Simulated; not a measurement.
Relaxed sheet of BSbF$_{2}$ (a trial structure of the chair type):

```yaml
crystal:
  lattice:
    - [3.86114, 0.00000, 0.00000]
    - [-1.93057, 3.34384, 0.00000]
    - [0.00000, 0.00000, 32.00000]
  periodic: [true, true, false]
  atoms:
    - { symbol: B, position: [0.33333, 0.66667, 0.51026] }
    - { symbol: Sb, position: [0.66667, 0.33333, 0.48944] }
    - { symbol: F, position: [0.33333, 0.66667, 0.55365] }
    - { symbol: F, position: [0.66667, 0.33333, 0.42947] }
```

Method: DFT PBE+D3(BJ), scalar-relativistic, plane waves, PAW. Plane waves to 420 eV, a k mesh through Γ of 12×12×1 on the computed 4-atom cell and Gaussian smearing (0.02 eV); no spin polarisation. The sheet is isolated along c (Coulomb cut-off).

Atoms relax at each strain; stress is positive in compression. Unstrained: gap 0.60 eV, thickness 3.974 Å.

(1) Which strain in the plane gives ΔE (meV/cell) = 90.7, σxx (N/m) = 3.11, σyy (N/m) = 3.11?

Spin-orbit coupling is left out, which matters for the bands of heavy elements. Gaps are read on the k points sampled, so a band crossing between them can be missed.

## Answers

(1) Biaxial strain of -4 %. Stress that grows in proportion gives ΔE = ½σεA, with A = 12.91 Å² unstrained and both stresses added, so ε is about -3.6 %; positive stress means squeezing. The gap is then 0.39 eV.

Wall times with 4 atoms in the input, where recorded: PBE+D3(BJ) relaxation (5 runs), 84 s to 2 min each; PBE+D3(BJ) cell relaxation, 1.8 min. They ran on one thread (processor not recorded). This isn't a like-for-like benchmark. The program was a development build.
